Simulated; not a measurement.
The calculation used DFT PBE, scalar-relativistic, plane waves, PAW. Several structures of Hg3IrN2 from a search were relaxed, and the powder pattern of one of them was computed from 10° to 70° in 2θ (λ = 1.5406 Å).

Cu Kα1 powder pattern (kinematic, no thermal factors).
| 2θ (°) | relative intensity |
| --- | --- |
| 15.04 | 1 |
| 24.15 | 2 |
| 26.70 | 100 |
| 27.17 | 87 |
| 29.13 | 24 |
| 32.12 | 25 |
| 32.94 | 45 |
| 36.31 | 2 |
| 38.19 | 50 |
| 38.46 | 69 |
| 39.92 | 19 |
| 40.26 | 16 |
| 42.56 | 30 |
| 47.20 | 9 |
| 48.96 | 18 |
| 49.76 | 2 |
| 50.68 | 6 |
| 51.79 | 15 |
| 55.00 | 13 |
| 55.58 | 20 |
| 56.05 | 13 |
| 58.45 | 10 |
| 58.70 | 22 |
| 60.38 | 11 |
| 62.40 | 16 |
| 62.70 | 5 |
| 63.13 | 17 |
| 63.44 | 4 |
| 64.36 | 1 |
| 64.40 | 4 |
| 64.84 | 1 |
| 66.08 | 8 |
| 67.20 | 15 |
| 67.43 | 14 |

**Question.** Which structure gives it?
A.

```cif
data_structure
_symmetry_space_group_name_H-M 'P4/mmm'
_symmetry_Int_Tables_number 123
_cell_length_a 5.4659
_cell_length_b 5.4659
_cell_length_c 4.9337
_cell_angle_alpha 90.000
_cell_angle_beta 90.000
_cell_angle_gamma 90.000
_cell_volume 147.40
loop_
_atom_site_label
_atom_site_type_symbol
_atom_site_symmetry_multiplicity
_atom_site_Wyckoff_symbol
_atom_site_fract_x
_atom_site_fract_y
_atom_site_fract_z
_atom_site_occupancy
Hg1 Hg 1 b 0.00000 0.00000 0.50000 1
Hg2 Hg 2 f 0.00000 0.50000 0.00000 1
Ir1 Ir 1 c 0.50000 0.50000 0.00000 1
N1 N 2 h 0.50000 0.50000 0.61619 1
```

B.

```cif
data_structure
_symmetry_space_group_name_H-M 'P-6m2'
_symmetry_Int_Tables_number 187
_cell_length_a 5.3229
_cell_length_b 5.3229
_cell_length_c 5.5084
_cell_angle_alpha 90.000
_cell_angle_beta 90.000
_cell_angle_gamma 120.000
_cell_volume 135.16
loop_
_atom_site_label
_atom_site_type_symbol
_atom_site_symmetry_multiplicity
_atom_site_Wyckoff_symbol
_atom_site_fract_x
_atom_site_fract_y
_atom_site_fract_z
_atom_site_occupancy
Hg1 Hg 1 a 0.00000 0.00000 0.00000 1
Hg2 Hg 1 d 0.33333 0.66667 0.50000 1
Hg3 Hg 1 c 0.33333 0.66667 0.00000 1
Ir1 Ir 1 b 0.00000 0.00000 0.50000 1
N1 N 2 i 0.66667 0.33333 0.60113 1
```

C.

```cif
data_structure
_symmetry_space_group_name_H-M 'P6/mmm'
_symmetry_Int_Tables_number 191
_cell_length_a 5.9107
_cell_length_b 5.9107
_cell_length_c 4.9452
_cell_angle_alpha 90.000
_cell_angle_beta 90.000
_cell_angle_gamma 120.000
_cell_volume 149.62
loop_
_atom_site_label
_atom_site_type_symbol
_atom_site_symmetry_multiplicity
_atom_site_Wyckoff_symbol
_atom_site_fract_x
_atom_site_fract_y
_atom_site_fract_z
_atom_site_occupancy
Hg1 Hg 3 f 0.50000 0.00000 0.00000 1
Ir1 Ir 1 a 0.00000 0.00000 0.00000 1
N1 N 2 e 0.00000 0.00000 0.61534 1
```

D.

```cif
data_structure
_symmetry_space_group_name_H-M 'Cmmm'
_symmetry_Int_Tables_number 65
_cell_length_a 6.5579
_cell_length_b 13.3464
_cell_length_c 3.0634
_cell_angle_alpha 90.000
_cell_angle_beta 90.000
_cell_angle_gamma 90.000
_cell_volume 268.12
loop_
_atom_site_label
_atom_site_type_symbol
_atom_site_symmetry_multiplicity
_atom_site_Wyckoff_symbol
_atom_site_fract_x
_atom_site_fract_y
_atom_site_fract_z
_atom_site_occupancy
Hg1 Hg 4 i 0.50000 0.25988 0.00000 1
Hg2 Hg 2 b 0.50000 0.00000 0.00000 1
Ir1 Ir 2 d 0.00000 0.00000 0.50000 1
N1 N 4 g 0.18436 0.00000 0.00000 1
```

**Answer.** D. Its strongest line, at 2θ = 26.70°, has d = λ/(2 sin θ) = 3.337 Å and is the (0 4 0) reflection of the conventional Cmmm cell with a = 6.558 Å, b = 13.346 Å, c = 3.063 Å. The others have their strongest lines at 17.9° (P6/mmm); 32.7° (P4/mmm); 33.6° (P-6m2). In energy it lies 503 meV/atom above the lowest of those shown.

These are computed cells and needn't be stable.

Time and hardware: 4 of the runs behind this (PBE cell relaxation; inputs of 6 atoms) needed 63 s to 3.1 min of wall time each, on one thread of Arm Neoverse V1. Launch command: `dft run input.yaml --threads 1 --pin off --max-ram 2560MiB --backend cpu --events-out ev --progress --plain --runs-dir out`. The hosts were shared, so the times are rough. The program was a development build.
